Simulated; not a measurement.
Level of theory: DFT PBE, scalar-relativistic, plane waves, PAW. All cells share a 420 eV cutoff and Γ-centred k meshes spaced about 0.3 Å⁻¹ or finer (0.25 for metals, 2π included). No spin polarisation.

Temperature and zero-point effects are left out.

Two relaxed structures of AlSi₂N:

A.

```
Al Si N
1.0
     3.49386    0.00000    0.00000
    -1.74693    3.02577    0.00000
     0.00000    0.00000    5.83102
Al Si N
1 2 1
Cartesian
  0.0000 2.0172 5.5454
  1.7469 1.0086 3.2271
  0.0000 2.0172 2.2081
  1.7469 1.0086 5.0547
```

B.

```
Al Si N
1.0
     1.73485    1.00162    5.88701
    -1.73485    1.00162    5.88701
     0.00000   -2.00324    5.88701
Al Si N
1 2 1
Direct
  0.01446 0.01446 0.01446
  0.87461 0.87461 0.87461
  0.48223 0.48223 0.48223
  0.37870 0.37870 0.37870
```

Task: Which is lower in energy, and by how much?

Result: A is lower, by 12 meV/atom. A has space group P3m1 (No. 156), 15.4 Å³/atom and no gap on its mesh; B has space group R3m (No. 160), 15.3 Å³/atom and no gap. Counting Al or Si atoms around N (for each partner element, those within 1.25 times its shortest distance or 1.15 times the sum of covalent radii, where it is the nearest in units of that sum or under 1.3), A and B both have N 4. A and B both hold Si–Si nets. Both come from trial cells of a structure search, whose lowest cell (Pmn2_1, 15.0 Å³/atom) lies 96 meV/atom below the lower of the two.

For metals, differences of a few meV/atom aren't resolved. Trial moments fell under 0.15 μB along the way in P3m1 and R3m; another start might hold them. With atoms moved at random, A came back. B had no clear such test and can be a saddle point. Some types were kept out of the candidates beforehand, so the set may lack a known form.

Wall times, where recorded: PBE single point (4 runs, 4 atoms), 19 to 29 s each; PBE cell relaxation (3 runs, 4 to 8 atoms), 66 s to 3.7 min each. They ran on one thread of Intel Xeon at 2.5 GHz (Skylake/Cascade Lake). Launch command: `dft run input.yaml --threads 1 --pin off --max-ram 2560MiB --backend cpu --events-out ev --progress --plain --runs-dir out`. Each time covers all that its run computed. The hosts were shared with other jobs. The program was a development build.
